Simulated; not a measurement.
CuF2:

```
Cu F
1.0
     2.93669    0.00000    0.00000
    -1.46835    2.54325    0.00000
     0.00000    0.00000    4.73749
Cu F
1 2
Direct
  0.00000 0.00000 0.00000
  0.33333 0.66667 0.25200
  0.66667 0.33333 0.74800
```

The cell comes from a database or a generator and needn't be the stable form of this composition.

Base run:

```yaml
Program: an electronic-structure code
Functional: LDA
Potentials_or_basis: built-in PAW
Cutoff: 420 eV
Density_cutoff: 1680 eV
k_mesh: 10 × 10 × 6
Occupations: fermi-dirac, width 0.05 eV
Spin: no spin polarisation
Hubbard_terms: Cu d U = 8 eV
```

Its results: band gap on the k mesh none (metal or under the smearing width); pressure -7.0 GPa; largest force 1.006 eV/Å.

Task: After a change of settings the same cell gave: band gap on the k mesh none (metal or under the smearing width); pressure -8.3 GPa; largest force 1.218 eV/Å. Which change was it?
A. hubbard terms from Cu d U = 8 eV to Cu d U = 2 eV
B. hubbard terms from Cu d U = 8 eV to Cu d U = 5 eV
C. hubbard terms from Cu d U = 8 eV to none; hubbard projectors from ortho-atomic (the default) to none

Result: B.

Caveats: an odd number of electrons without spin polarisation forces a metal; a magnetic or distorted state may lie lower; the run has no spin polarisation; U without spin polarisation on a metal has little footing; the PAW data sets come from PBE, with cores solved anew for the run's functional, which leaves a small shift of forces and pressure; the density of states is complete only up to the lowest level of the last band computed.

Not every run made on this cell is shown here.

Timing: 7 timed runs behind this (inputs of 3 atoms) needed 3 to 6.1 s of wall time each (median 4.8 s), on 2 threads of AMD EPYC 7R43 (Zen 3). Launch command: `dft run input.yaml --threads 2 --pin off --max-ram 5632MiB --backend cpu --events-out ev --progress --plain --runs-dir out`. The hosts were shared, and the program was a development build.
